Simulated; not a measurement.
This run works on a proposed trial structure, not on a known crystal.

Input and command of a plane-wave DFT calculation:

```yaml
crystal:
  lattice:
    - [3.4950450954, 0.0, 0.0]
    - [0.0, 7.0723163442, 0.0]
    - [0.0, 0.0, 4.8464515577]
  atoms:
    - { symbol: Al, position: [0.5, 0.0965747262, 0.5545333632] }
    - { symbol: Al, position: [0.0, 0.9034252738, 0.0545333632] }
    - { symbol: Si, position: [0.5, 0.6688873652, 0.4371799904] }
    - { symbol: Si, position: [0.0, 0.6317742802, 0.7394766782] }
    - { symbol: Si, position: [0.0, 0.3311126348, 0.9371799904] }
    - { symbol: Si, position: [0.5, 0.3682257198, 0.2394766782] }
    - { symbol: "N", position: [0.5, 0.9010539069, 0.2688099682] }
    - { symbol: "N", position: [0.0, 0.0989460931, 0.7688099682] }
basis:
  ecutwfc: 500
kpoints:
  mp_grid: { grid: [10, 6, 6] }
  band_path:
    path:
      - [[0.0, 0.0, 0.0], [0.5, 0.0, 0.0], [0.5, 0.5, 0.0], [0.0, 0.5, 0.0], [0.0, 0.0, 0.0], [0.0, 0.0, 0.5], [0.5, 0.0, 0.5], [0.5, 0.5, 0.5], [0.0, 0.5, 0.5], [0.0, 0.0, 0.5]]
      - [[0.5, 0.0, 0.0], [0.5, 0.0, 0.5]]
      - [[0.0, 0.5, 0.0], [0.0, 0.5, 0.5]]
      - [[0.5, 0.5, 0.0], [0.5, 0.5, 0.5]]
    npoints: 14
hamiltonian:
  xc: r2scan
scf:
  occupations: { method: gaussian, width: 0.1 }
  n_extra_bands: 20
output:
  forces: true
  stress: true
  eigenvalues: true
  populations: true
  dos: { projected: true, de: 0.02, nscf_kmesh: { grid: [12, 8, 8] } }
  bader: true
  write_density: true
  write_potential: true
  elf: true
  volumetric_format: npy
```

```bash
dft run input.yaml --threads 1 --pin off --max-ram 2560MiB --backend cpu --events-out ev --progress --plain --runs-dir out
```

Processor: Intel(R) Xeon(R) Processor @ 2.50GHz (Skylake/Cascade Lake), 1 thread, on a host shared with other jobs.

Question: How long does it run, and how much memory does it take?

Answer: About 12 min, peak memory 1 GiB. It solves 36 bands at 96 k points (after reduction by symmetry) with about 3029 plane waves, in 8 SCF iterations.
